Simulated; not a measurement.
Method: DFT PBE, scalar-relativistic, plane waves, PAW. All cells share a 420 eV cutoff and Γ-centred k meshes spaced about 0.3 Å⁻¹ or finer (0.25 for metals, 2π included). Collinear spin where magnetic atoms keep a moment.

Temperature and zero-point effects are left out.

Two forms of MnC6 were relaxed alike.

1. (ferromagnetic moments up to 2.9 μB)

Space group P6_3/mmc (No. 194). a = 4.358 Å, b = 4.358 Å, c = 7.161 Å, α = 90.00°, β = 90.00°, γ = 120.00°
```tsv
atom	site	symmetry	x	y	z
Mn	2c	-6m2	0.3333	0.6667	0.2500
C	12i	.2.	0.6673	0.6673	0.0000
```

2. (ferromagnetic moments up to 3.0 μB)

Space group P6/mmm (No. 191). a = 4.352 Å, b = 4.352 Å, c = 3.630 Å, α = 90.00°, β = 90.00°, γ = 120.00°
| atom | site | symmetry | x | y | z |
| --- | --- | --- | --- | --- | --- |
| Mn | 1a | 6/mmm | 0.0000 | 0.0000 | 0.0000 |
| C | 6k | m2m | 0.6657 | 0.0000 | 0.5000 |

Question: Which form is favoured at zero pressure, and by what margin per atom?

Answer: They are level within the accuracy (6 meV/atom apart, with cell 2 the lower in these runs). Cell 1 has space group P6_3/mmc (No. 194), 8.4 Å³/atom and no gap on its mesh; cell 2 has space group P6/mmm (No. 191), 8.5 Å³/atom and no gap. Cell 1 and cell 2 both hold C–C nets. Even the lower one lies +0.40 eV/atom against the reference forms of the elements (uncorrected), so neither is stable at this level. In cell 1, Mn is surrounded by 12 C at 2.31 Å; around C lie 3 C at 1.45–1.46 Å and 2 Mn at 2.31 Å. In cell 2, around Mn lie 12 C at 2.33 Å; C has 3 C at 1.44–1.45 Å and 2 Mn at 2.33 Å. Both come from trial cells of a structure search, whose lowest cell (P6/mmm, 9.2 Å³/atom) lies 36 meV/atom below the lower of the two.

The k mesh leaves some 4 meV/atom of noise in the energy of each metallic cell. Another magnetic order may lie lower. Cells relaxed within their symmetry can be saddle points. Some candidate types were left out of the draw beforehand, so a known form may be missing.

Run times: 3 of the runs behind this (PBE cell relaxation; inputs of 7 to 14 atoms) took 91 s to 11 min of wall time each, on one thread of Intel Xeon Platinum 8375C (Ice Lake). Launch command: `dft run input.yaml --threads 1 --pin off --max-ram 2560MiB --backend cpu --events-out ev --progress --plain --runs-dir out`. The hosts were shared, and the program was a development build.
